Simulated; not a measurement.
# All-electron card of SnS₂

```
Sn S
1.0
     0.00000    3.24830    3.24830
     3.24830    0.00000    3.24830
     3.24830    3.24830    0.00000
Sn S
1 2
Direct
  0.00000 0.00000 0.00000
  0.25000 0.25000 0.25000
  0.75000 0.75000 0.75000
```

Atoms are numbered in the order listed.

The cell was built from the fluorite type and relaxed in the same program, and has space group Fm-3m; it needn't be a known or the stable phase.

Spin–orbit coupling is left out, though it moves levels of the heavy atoms by tenths of an eV or more.

Levels of theory: DFT, PBE, all-electron LAPW, scalar-relativistic; DFT, PBE, PAW with the program's default frozen-core files, scalar-relativistic.

For LAPW: a Γ-centred 10×10×10 k mesh, Fermi–Dirac smearing of 0.05 eV, basis error target 1 meV/atom, no spin polarisation. PAW takes a cutoff of 420 eV at this cell. The runs share mesh, smearing and spin set-up. Values come from LAPW unless marked.

```json
{
  "Bader charges (from the PAW run)": "Sn1 +1.36, S2 -0.68 e",
  "Löwdin charges (with 0.14 e of the cell spilling out of the atomic basis, so their sizes and signs hang on that basis)": "Sn1 0.65, S2 -0.26 e",
  "Pressure at this cell": "0.01 GPa",
  "Volume per atom": "22.85 Å³"
}
```

Give the computed value. Density of states at the Fermi level (0.2 eV bin).

3.02 states/eV per cell.

Give the computed value. Band gap.

none: bands cross the Fermi level, a metal.

Time and hardware: of two timed runs behind this (inputs of 3 atoms), the shorter took 18 s of wall time and the longer 23 s, on one thread (processor not recorded). Launch command: `dft run input.yaml --threads 1 --pin off --max-ram 3072MiB --backend cpu --events-out ev --progress --plain --runs-dir out`. The program was a development build.
